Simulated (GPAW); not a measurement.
# free-standing square Nb monolayer, spacing 3.069 A: a list in the functional

How far do the magnetic results of free-standing square Nb monolayer, spacing 3.069 A hang on the functional?

Calculated with GPAW 26.7.0; several functionals; plane waves with GPAW's PAW setups, scalar-relativistic.

## Step 1: Set-up

The cell holds 1 atom: 1 Nb. Its edges and angles: a = 3.069 Å, b = 3.069 Å, c = 14.000 Å, α = 90.0°, β = 90.0°, γ = 90.0°. model lattice. Vacuum lies along c.

## Step 2: Set 1 (LDA), start ferro +

Each set takes another functional on the same cell and mesh.

Contents of order1.py:

```python
import json
import numpy as np
from ase import Atoms
from ase.parallel import paropen, parprint
from gpaw import GPAW

atoms = Atoms(['Nb'],
    cell=[[3.069, 0.0, 0.0],
         [0.0, 3.069, 0.0],
         [0.0, 0.0, 14.0]],
    scaled_positions=[[0.0, 0.0, 0.5]],
    pbc=True,
    magmoms=[1.0])
atoms.calc = GPAW(mode={'name': 'pw', 'ecut': 550},
    xc='LDA',
    kpts={'size': (10, 10, 1), 'gamma': True},
    occupations={'name': 'marzari-vanderbilt', 'width': 0.1},
    convergence={'density': 1e-05, 'energy': 1e-05},
    maxiter=200,
    eigensolver='davidson',
    symmetry={'tolerance': 1e-4},
    txt='order1.txt')
e = atoms.get_potential_energy(force_consistent=True)
res = {'free_energy': e, 'energy_sigma0': atoms.get_potential_energy(), 'fermi_energy': atoms.calc.get_fermi_level()}
res['moments'] = atoms.get_magnetic_moments().tolist()
res['total'] = atoms.get_magnetic_moment()
parprint('site moments (muB):', np.round(res['moments'], 3))
parprint(f"total moment: {res['total']:.3f} muB")
parprint(f'free energy: {e:.6f} eV')
atoms.calc.write('order1.gpw')
with paropen('results.json', 'w') as f:
    json.dump(res, f)
```

Run with:

```console
$ OMP_NUM_THREADS=1 python3 order1.py > order1.log
```

The program printed:

```text
site moments (muB): [0.111]
total moment: 0.197 muB
free energy: -7.077239 eV

--- order1.txt ---
Input parameters:
  mode=PW(ecut=550),
  convergence={'density': 1e-05, 'energy': 1e-05},
  eigensolver=Davidson(niter=2),
  kpts=MonkhorstPack(size=(10, 10, 1), gamma=True),
  maxiter=200,
  occupations=Occupations(name='marzari-vanderbilt', width=0.1),
  symmetry=Symmetry(tolerance=0.0001),
  xc=XC(name='LDA')

Diagonalizing LCAO Hamiltonian
Converting LCAO to pw mode
   .-------.
  /|       |
 * |       |
 | |       |
 | |       |
 | |       |
 | |       |
 | |       |
 | |       |
 | |       |
 Nb|       |
 | |       |
 | |       |
 | |       |
 | |       |
 | |       |
 | |       |
 | .-------.
 |/       /
 *-------*

Atoms  # Å, Bohr magnetons
|   | symbol |        x |        y |        z |    initial magnetic moments |
|---|--------|----------|----------|----------|-----------------------------|
| 0 |     Nb | 0.000000 | 0.000000 | 7.000000 | ( 0.0000,  0.0000,  1.0000) |

Unit cell  # Å
| periodic |        x |        y |         z |   lengths |    angles |
|----------|----------|----------|-----------|-----------|-----------|
|      yes | 3.069000 | 0.000000 |  0.000000 |  3.069000 | 90.000000 |
|      yes | 0.000000 | 3.069000 |  0.000000 |  3.069000 | 90.000000 |
|      yes | 0.000000 | 0.000000 | 14.000000 | 14.000000 | 90.000000 |

Number of symmetries: 16

BZ-sampling:
  Number of BZ points: 100
  Number of IBZ points: 21

  Monkhorst-Pack size: [10, 10, 1]
  Monkhorst-Pack shift: [0.05, 0.05, 0.0]

Plane wave coefficients: 3928
Cutoff: 550.0 eV

Spin-components: 2 (collinear spins)
Bands:           13
Projectors:      6
Spin-degeneracy: 1
Datatype:        complex128

Parallelization:
  kpt:    1
  domain: 1
  band:   1

Density:
  Valence electrons: 13.0
  Components: 2
  Grid points: [18 18 80]
  Charge: 0.0  # |e|

Potential:
  Grid points: [18 18 80]

[... setups left out ...]
Reference energy: -103795.530058  # eV

eigensolver:
  Davidson
  Converge bands: occupied
  niter=2

density mixing:
  MSR1-Mixer
  Pratt-step length: 0.05
  Maximum mixing coefficient: 0.75
  Old densities: 10
  SVD Regularization: 0.005
  Good broyden scale: 1.0
  Trust region scale: 1.0
  Backstep threshold: 4.0
  History deletion threshold: 6.0
  Fourier metric: weight=20.0, sigma=0.015

occupation numbers:
  Marzari-Vanderbilt:
    width: 0.1000  # eV

poisson solver:
  ecut: 4400.0  # eV

xc functional:
  name: None

convergence criteria:
- Maximum integral of absolute [dens]ity change: 1e-05 electrons / valence electron
- Maximum [total energy] change in last 3 cyles: 1e-05 eV / valence electron
- Maximum integral of absolute [eigenst]ate change: 4e-08 eV^2 / valence electron
maximum number of iterations: 200

SCF iterations
|iter     |      energy | eigst |  dens |  magmom |
|---------|-------------|-------|-------|---------|
|iter:   1|       0s |   -7.423259 | -0.26 |       |  +0.9884|
|iter:   2|       2s |   -7.349651 | -1.35 | -0.90 |  +0.9674|
|iter:   3|       4s |   -7.074938 | -1.38 | -0.95 |  +0.8759|
|iter:   4|       6s |   -7.070703 | -2.02 | -1.43 |  +0.7636|
|iter:   5|       8s |   -7.071695 | -2.87 | -1.72 |  +0.7142|
|iter:   6|       9s |   -7.074228 | -3.22 | -1.90 |  +0.6115|
|iter:   7|      11s |   -7.074732 | -3.72 | -2.31 |  +0.5734|
|iter:   8|      13s |   -7.076190 | -3.96 | -2.41 |  +0.4344|
|iter:   9|      15s |   -7.076753 | -4.33 | -2.48 |  +0.3610|
|iter:  10|      17s |   -7.077085 | -4.39 | -2.66 |  +0.2553|
|iter:  11|      18s |   -7.077147 | -4.64 | -2.63 |  +0.2721|
|iter:  12|      20s |   -7.077197c| -5.30 | -3.00 |  +0.2242|
|iter:  13|      22s |   -7.077224c| -5.56 | -2.89 |  +0.2212|
|iter:  14|      24s |   -7.077236c| -5.65 | -3.21 |  +0.2049|
|iter:  15|      26s |   -7.077238c| -6.03 | -3.48 |  +0.2037|
|iter:  16|      27s |   -7.077239c| -6.86 | -4.21 |  +0.1989|
|iter:  17|      29s |   -7.077239c| -7.19 | -4.17 |  +0.1977|
|iter:  18|      31s |   -7.077239c| -7.87c| -5.04c|  +0.1973|

Converged in 18 steps
Energy contributions relative to reference atoms: (reference = -103795.530058)

Energy contributions:
  Kinetic:         -18.943475
  Coulomb:          12.518506
  Zero:             -0.023535
  External:          0.000000
  Xc:               -0.628152
  Entropy:          -0.000583
  Spinorbit:         0.000000
  ----------------------------
  Free energy:      -7.077239
  Extrapolated:     -7.077239

dipole moment: (-11.234940, -11.234940, 0.000001)  # |e|*Ang

Total magnetic moment: (0.000000, 0.000000, 0.197308)

Local magnetic moments
|        x |        y |        z |
|----------|----------|----------|
| 0.000000 | 0.000000 | 0.111275 |  # Nb   0

Fermi level: -2.223
Eigenvalues  # (at kpt = [0.000, 0.000, 0.000])
| band index |      eig [eV] | occ [0-1] |      eig [eV] | occ [0-1] |
|------------|---------------|-----------|---------------|-----------|
|          0 |       -57.429 |     1.000 |       -57.354 |     1.000 |
|          1 |       -33.724 |     1.000 |       -33.610 |     1.000 |
|          2 |       -33.169 |     1.000 |       -33.101 |     1.000 |
|          3 |       -33.169 |     1.000 |       -33.101 |     1.000 |
|          4 |        -5.764 |     1.000 |        -5.700 |     1.000 |
|          5 |        -3.800 |     1.000 |        -3.733 |     1.000 |
|          6 |        -2.776 |     1.000 |        -2.642 |     1.000 |
|          7 |        -1.381 |     0.000 |        -1.288 |     0.000 |
|          8 |        -0.364 |     0.000 |        -0.254 |     0.000 |
|          9 |        -0.364 |     0.000 |        -0.254 |     0.000 |
|         10 |         0.844 |     0.000 |         0.912 |     0.000 |
|         11 |         1.942 |     0.000 |         1.966 |     0.000 |
|         12 |         2.942 |     0.000 |         2.967 |     0.000 |

No gap
No difference between direct/indirect transitions
```

It took 34 s on 1 MPI rank of Arm Neoverse V2, shared host; peak memory 0.22 GiB.

Read from the output:

| Property | Result |
| --- | --- |
| magnetization | 0.1973 μB |
| final state | weakly magnetic |
| largest moment | 0.1113 μB |

After 18 cycles the largest moment is only 0.111 μB.

## Step 3: Set 1 (LDA), start antiferro q=(0,1/2,0) +-

The second start gives the energy difference between the two end states, the quantity that is followed from set to set. Its q is in fractions of the reciprocal vectors of the first run's cell.

order2.py is the script of step 2 with these lines changed:

```diff
@@ -6,12 +6,13 @@
 
-atoms = Atoms(['Nb'],
+atoms = Atoms(['Nb', 'Nb'],
     cell=[[3.069, 0.0, 0.0],
-         [0.0, 3.069, 0.0],
+         [0.0, 6.138, 0.0],
          [0.0, 0.0, 14.0]],
-    scaled_positions=[[0.0, 0.0, 0.5]],
+    scaled_positions=[[0.0, 0.0, 0.5],
+         [0.0, 0.5, 0.5]],
     pbc=True,
-    magmoms=[1.0])
+    magmoms=[1.0, -1.0])
 atoms.calc = GPAW(mode={'name': 'pw', 'ecut': 550},
     xc='LDA',
-    kpts={'size': (10, 10, 1), 'gamma': True},
+    kpts={'size': (10, 5, 1), 'gamma': True},
     occupations={'name': 'marzari-vanderbilt', 'width': 0.1},
@@ -21,3 +22,3 @@
     symmetry={'tolerance': 1e-4},
-    txt='order1.txt')
+    txt='order2.txt')
 e = atoms.get_potential_energy(force_consistent=True)
@@ -29,3 +30,3 @@
 parprint(f'free energy: {e:.6f} eV')
-atoms.calc.write('order1.gpw')
+atoms.calc.write('order2.gpw')
 with paropen('results.json', 'w') as f:
```

Run with:

```console
$ OMP_NUM_THREADS=1 python3 order2.py > order2.log
```

The program printed:

```text
site moments (muB): [ 0.244 -0.242]
total moment: 0.004 muB
free energy: -14.154549 eV

--- order2.txt ---
Input parameters:
  mode=PW(ecut=550),
  convergence={'density': 1e-05, 'energy': 1e-05},
  eigensolver=Davidson(niter=2),
  kpts=MonkhorstPack(size=(10, 5, 1), gamma=True),
  maxiter=200,
  occupations=Occupations(name='marzari-vanderbilt', width=0.1),
  symmetry=Symmetry(tolerance=0.0001),
  xc=XC(name='LDA')

Diagonalizing LCAO Hamiltonian
Converting LCAO to pw mode
     .-------.
    /|       |
   / |       |
  /  |       |
 *   |       |
 |   |       |
 |   |       |
 |   |       |
 |   |       |
 |   |       |
 | Nb|       |
 |   |       |
 Nb  |       |
 |   |       |
 |   |       |
 |   |       |
 |   |       |
 |   .-------.
 |  /       /
 | /       /
 |/       /
 *-------*

Atoms  # Å, Bohr magnetons
|   | symbol |        x |        y |        z |    initial magnetic moments |
|---|--------|----------|----------|----------|-----------------------------|
| 0 |     Nb | 0.000000 | 0.000000 | 7.000000 | ( 0.0000,  0.0000,  1.0000) |
| 1 |     Nb | 0.000000 | 3.069000 | 7.000000 | ( 0.0000,  0.0000, -1.0000) |

Number of symmetries: 8

BZ-sampling:
  Number of BZ points: 50
  Number of IBZ points: 18

  Monkhorst-Pack size: [10, 5, 1]
  Monkhorst-Pack shift: [0.05, 0.0, 0.0]

Plane wave coefficients: 7780
Cutoff: 550.0 eV

Spin-components: 2 (collinear spins)
Bands:           20
Projectors:      12
Spin-degeneracy: 1
Datatype:        complex128

Parallelization:
  kpt:    1
  domain: 1
  band:   1

Density:
  Valence electrons: 26.0
  Components: 2
  Grid points: [18 35 80]
  Charge: 0.0  # |e|

[...]
|iter:  21|      99s |  -14.154548c| -6.63 | -5.20c|  +0.0034|
|iter:  22|     103s |  -14.154549c| -6.90 | -5.30c|  +0.0035|
|iter:  23|     108s |  -14.154549c| -7.28 | -5.49c|  +0.0036|
|iter:  24|     113s |  -14.154549c| -8.36c| -5.48c|  +0.0037|

Converged in 24 steps
Energy contributions relative to reference atoms: (reference = -207591.060117)

Energy contributions:
  Kinetic:         -37.589443
  Coulomb:          24.826056
  Zero:             -0.048168
  External:          0.000000
  Xc:               -1.339907
  Entropy:          -0.003088
  Spinorbit:         0.000000
  ----------------------------
  Free energy:     -14.154549
  Extrapolated:    -14.154549

dipole moment: (-22.468702, -22.468695, 0.000003)  # |e|*Ang

Total magnetic moment: (0.000000, 0.000000, 0.003660)

Local magnetic moments
|        x |        y |         z |
|----------|----------|-----------|
| 0.000000 | 0.000000 |  0.243624 |  # Nb   0
| 0.000000 | 0.000000 | -0.241550 |  # Nb   1

Fermi level: -2.217
Eigenvalues  # (at kpt = [0.000, 0.000, 0.000])
| band index |      eig [eV] | occ [0-1] |      eig [eV] | occ [0-1] |
|------------|---------------|-----------|---------------|-----------|
|          0 |       -57.433 |     1.000 |       -57.433 |     1.000 |
|        ... |               |           |               |           |
|          5 |       -33.179 |     1.000 |       -33.179 |     1.000 |
|          6 |       -33.103 |     1.000 |       -33.103 |     1.000 |
|          7 |       -33.028 |     1.000 |       -33.028 |     1.000 |
|          8 |        -5.732 |     1.000 |        -5.731 |     1.000 |
[...]
|         16 |        -0.754 |     0.000 |        -0.753 |     0.000 |
|         17 |        -0.324 |     0.000 |        -0.323 |     0.000 |
|         18 |        -0.287 |     0.000 |        -0.286 |     0.000 |
|         19 |         0.019 |     0.000 |         0.020 |     0.000 |

No gap
No difference between direct/indirect transitions
```

The job ended after 2 min (1 MPI rank; peak memory 0.35 GiB).

Read from the output:

| Quantity | Value |
| --- | --- |
| magnetization | 0 μB |
| final state | antiferromagnetic |
| largest moment | 0.2436 μB |

This start lies -0.0 meV a seeded atom from the first; its largest moment is 0.244 μB.

## Step 4: Set 2 (revPBE), start ferro +

order1.py is the script of step 2 with these lines changed:

```diff
@@ -14,3 +14,3 @@
 atoms.calc = GPAW(mode={'name': 'pw', 'ecut': 550},
-    xc='LDA',
+    xc='revPBE',
     kpts={'size': (10, 10, 1), 'gamma': True},
```

Run with:

```console
$ OMP_NUM_THREADS=1 python3 order1.py > order1.log
```

The program printed:

```text
gpaw.KohnShamConvergenceError

--- order1.txt ---
Input parameters:
  mode=PW(ecut=550),
  convergence={'density': 1e-05, 'energy': 1e-05},
  eigensolver=Davidson(niter=2),
  kpts=MonkhorstPack(size=(10, 10, 1), gamma=True),
  maxiter=200,
  occupations=Occupations(name='marzari-vanderbilt', width=0.1),
  symmetry=Symmetry(tolerance=0.0001),
  xc=XC(name='revPBE')

Diagonalizing LCAO Hamiltonian
Converting LCAO to pw mode
   .-------.
  /|       |
 * |       |
 | |       |
 | |       |
 | |       |
 | |       |
 | |       |
[...]
Nb|       |
[...]
|iter:   2|       2s |   -6.554777 | -1.27 | -0.95 |  +0.9725|
|iter:   3|       4s |   -6.349516 | -1.34 | -1.00 |  +0.9564|
|iter:   4|       6s |   -6.361590 | -1.91 | -1.52 |  +0.8971|
|iter:   5|       7s |   -6.365480 | -2.60 | -1.74 |  +0.8719|
|iter:   6|       9s |   -6.371057 | -2.83 | -1.95 |  +0.8282|
[...]
[... 180 iterations left out ...]
[...]
|iter: 197|     363s |   -6.375076 | -4.34 | -2.36 |  +1.1134|
|iter: 198|     365s |   -6.374188 | -4.10 | -2.50 |  +1.0212|
|iter: 199|     367s |   -6.374009 | -4.71 | -2.71 |  +0.9944|
|iter: 200|     368s |   -6.373706 | -4.50 | -2.75 |  +0.9468|
```

Run time: 6.2 min. Hardware: 1 MPI rank; peak memory 0.24 GiB.

No converged result was reached; the numbers in the log don't describe the system.

A smaller mixing step or another start is the usual next try.

## Step 5: Set 2 (revPBE), start antiferro q=(0,1/2,0) +-

order2.py is the script of step 3 with these lines changed:

```diff
@@ -15,3 +15,3 @@
 atoms.calc = GPAW(mode={'name': 'pw', 'ecut': 550},
-    xc='LDA',
+    xc='revPBE',
     kpts={'size': (10, 5, 1), 'gamma': True},
```

Run with:

```console
$ OMP_NUM_THREADS=1 python3 order2.py > order2.log
```

The program printed:

```text
site moments (muB): [ 1.555 -1.555]
total moment: 0.000 muB
free energy: -12.934944 eV

--- order2.txt ---
Input parameters:
  mode=PW(ecut=550),
  convergence={'density': 1e-05, 'energy': 1e-05},
  eigensolver=Davidson(niter=2),
  kpts=MonkhorstPack(size=(10, 5, 1), gamma=True),
  maxiter=200,
  occupations=Occupations(name='marzari-vanderbilt', width=0.1),
  symmetry=Symmetry(tolerance=0.0001),
  xc=XC(name='revPBE')
[...]
|          7 |       -32.100 |     1.000 |       -32.100 |     1.000 |
|          8 |        -5.379 |     1.000 |        -5.379 |     1.000 |
[...]
|         16 |        -0.402 |     0.000 |        -0.402 |     0.000 |
|         17 |        -0.365 |     0.000 |        -0.365 |     0.000 |
|         18 |         0.622 |     0.000 |         0.622 |     0.000 |
|         19 |         1.380 |     0.000 |         1.380 |     0.000 |

No gap
No difference between direct/indirect transitions


[key lines of the parts left out:]
Free energy:     -12.934944
Converged in 26 steps
dipole moment: (-22.383670, -22.383669, 0.000003)  # |e|*Ang
Fermi level: -1.791
```

Wall time 2.2 min (1 MPI rank); peak memory 0.37 GiB.

This step gave:

```yaml
magnetization: 0 μB
final_state: antiferromagnetic
largest_moment: 1.555 μB
```

The largest moment moves by +1.31 μB from set 1, at 1.1 times its CPU time.

## Step 6: Set 3 (PBE), start ferro +

order1.py is the script of step 4 with these lines changed:

```diff
@@ -14,3 +14,3 @@
 atoms.calc = GPAW(mode={'name': 'pw', 'ecut': 550},
-    xc='revPBE',
+    xc='PBE',
     kpts={'size': (10, 10, 1), 'gamma': True},
```

Run with:

```console
$ OMP_NUM_THREADS=1 python3 order1.py > order1.log
```

The program printed:

```text
site moments (muB): [0.401]
total moment: 0.701 muB
free energy: -6.595342 eV

--- order1.txt ---
Input parameters:
  mode=PW(ecut=550),
  convergence={'density': 1e-05, 'energy': 1e-05},
  eigensolver=Davidson(niter=2),
  kpts=MonkhorstPack(size=(10, 10, 1), gamma=True),
  maxiter=200,
  occupations=Occupations(name='marzari-vanderbilt', width=0.1),
  symmetry=Symmetry(tolerance=0.0001),
  xc=XC(name='PBE')

[...]
|          3 |       -33.061 |     1.000 |       -32.774 |     1.000 |
|          4 |        -5.555 |     1.000 |        -5.278 |     1.000 |
[...]
|          9 |        -0.213 |     0.000 |         0.143 |     0.000 |
|         10 |         1.107 |     0.000 |         1.350 |     0.000 |
|         11 |         1.899 |     0.000 |         2.058 |     0.000 |
|         12 |         2.881 |     0.000 |         3.064 |     0.000 |

No gap
No difference between direct/indirect transitions


[key lines of the parts left out:]
Free energy:      -6.595342
Converged in 17 steps
dipole moment: (-11.211075, -11.211075, 0.000001)  # |e|*Ang
Fermi level: -1.902
```

Elapsed: 33 s, on 1 MPI rank; peak memory 0.23 GiB.

Numbers from this step:

```yaml
magnetization: 0.7011 μB
final_state: ferromagnetic
largest_moment: 0.4014 μB
```

The largest moment moves by +0.29 μB from set 1, at 0.97 times its CPU time.

## Step 7: Set 3 (PBE), start antiferro q=(0,1/2,0) +-

order2.py is the script of step 5 with these lines changed:

```diff
@@ -15,3 +15,3 @@
 atoms.calc = GPAW(mode={'name': 'pw', 'ecut': 550},
-    xc='revPBE',
+    xc='PBE',
     kpts={'size': (10, 5, 1), 'gamma': True},
```

Run with:

```console
$ OMP_NUM_THREADS=1 python3 order2.py > order2.log
```

The program printed:

```text
site moments (muB): [ 1.485 -1.485]
total moment: -0.000 muB
free energy: -13.310347 eV

--- order2.txt ---
Input parameters:
  mode=PW(ecut=550),
  convergence={'density': 1e-05, 'energy': 1e-05},
  eigensolver=Davidson(niter=2),
  kpts=MonkhorstPack(size=(10, 5, 1), gamma=True),
  maxiter=200,
  occupations=Occupations(name='marzari-vanderbilt', width=0.1),
  symmetry=Symmetry(tolerance=0.0001),
  xc=XC(name='PBE')

[...]
|          7 |       -32.240 |     1.000 |       -32.240 |     1.000 |
|          8 |        -5.486 |     1.000 |        -5.486 |     1.000 |
[...]
|         16 |        -0.554 |     0.000 |        -0.554 |     0.000 |
|         17 |        -0.496 |     0.000 |        -0.496 |     0.000 |
|         18 |         0.450 |     0.000 |         0.450 |     0.000 |
|         19 |         1.160 |     0.000 |         1.160 |     0.000 |

No gap
No difference between direct/indirect transitions


[key lines of the parts left out:]
Free energy:     -13.310347
Converged in 37 steps
dipole moment: (-22.392624, -22.392625, 0.000003)  # |e|*Ang
Fermi level: -1.875
```

It took 3.2 min on 1 MPI rank; peak memory 0.37 GiB.

Read from the output:

```yaml
magnetization: 0 μB
final_state: antiferromagnetic
largest_moment: 1.485 μB
```

This start lies -59.8 meV a seeded atom from the first, a change of -59.8 meV since set 1; its largest moment is 1.48 μB.

## Step 8: Set 4 (RPBE), start ferro +

order1.py is the script of step 6 with these lines changed:

```diff
@@ -14,3 +14,3 @@
 atoms.calc = GPAW(mode={'name': 'pw', 'ecut': 550},
-    xc='PBE',
+    xc='RPBE',
     kpts={'size': (10, 10, 1), 'gamma': True},
```

Run with:

```console
$ OMP_NUM_THREADS=1 python3 order1.py > order1.log
```

The program printed:

```text
gpaw.KohnShamConvergenceError

--- order1.txt ---
Input parameters:
  mode=PW(ecut=550),
  convergence={'density': 1e-05, 'energy': 1e-05},
  eigensolver=Davidson(niter=2),
  kpts=MonkhorstPack(size=(10, 10, 1), gamma=True),
  maxiter=200,
  occupations=Occupations(name='marzari-vanderbilt', width=0.1),
  symmetry=Symmetry(tolerance=0.0001),
  xc=XC(name='RPBE')

Diagonalizing LCAO Hamiltonian
Converting LCAO to pw mode
   .-------.
  /|       |
 * |       |
 | |       |
 | |       |
 | |       |
 | |       |
 | |       |
[...]
Nb|       |
[...]
|iter:   2|       2s |   -6.502212 | -1.27 | -0.95 |  +0.9721|
|iter:   3|       4s |   -6.301494 | -1.32 | -1.00 |  +0.9563|
|iter:   4|       6s |   -6.314354 | -1.89 | -1.53 |  +0.9023|
|iter:   5|       8s |   -6.317967 | -2.59 | -1.74 |  +0.8806|
|iter:   6|       9s |   -6.323202 | -2.82 | -1.95 |  +0.8402|
[...]
[... 180 iterations left out ...]
[...]
|iter: 197|     363s |   -6.324829 | -4.24 | -2.82 |  +0.8955|
|iter: 198|     365s |   -6.324011 | -4.12 | -2.62 |  +0.8247|
|iter: 199|     367s |   -6.324969 | -4.35 | -2.37 |  +0.9110|
|iter: 200|     369s |   -6.324618 | -5.13 | -2.72 |  +0.8738|
```

It took 6.2 min on 1 MPI rank; peak memory 0.24 GiB.

No converged result was reached; the numbers in the log don't describe the system.

A smaller mixing step or another start is the usual next try.

(Part 1 of 2 ends here.)

[Logs and program files are shortened in this print: banners, set-up blocks, solver, clock and traceback lines can be left out without a mark of their own.]

[Logs are printed without paths, hosts, clocks, repeated set-up lines and the standing remarks that a program may print on its own settings, such as how far it seeks lower states.]

[Hosts, paths, dates, database ids (printed as entryN), source tags and the programs' standing remarks are cut or masked in the printed files.]

[Where a cell is said to come from a database of computed structures, the database is the Materials Project.]
